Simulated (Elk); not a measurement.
**A metal with nuclear charge 40.00 (Zr)**

Elk 11.2.3 (with local patches), all-electron APW+lo, PBE, scalar-relativistic bands, R·Kmax = 7.5, lmax = 8, energies extrapolated to zero smearing, Fermi–Dirac smearing of 0.082 eV, spheres of 2.60 bohr, meshes bcc 15×15×15, fcc 15×15×15, hcp 14×14×8; all structures at 23.40 Å³/atom, hcp at c/a = 1.62. For eight real non-magnetic metals such differences agreed with a second LAPW code within 2 meV/atom on the same meshes, but the meshes themselves leave up to 10 meV/atom. N(EF) comes from the interpolated density of states. The volume was set, not relaxed.

Task: Which structure is lowest at this volume?

Result: hcp, 39 meV/atom below fcc:

```
structure  E − E(bcc, no spin) (meV/atom)  N(EF), interpolated DOS (states/eV/atom)
      bcc                             0.0                                      1.93
      fcc                           -50.9                                      1.58
      hcp                           -89.8                                      1.04
```

Cost: 3 timed runs behind this took 17 to 42 s of wall time each, on one thread of Intel Xeon Platinum 8259CL (Skylake/Cascade Lake). Launch command: `OMP_NUM_THREADS=1 elk`. The hosts were shared with other jobs.
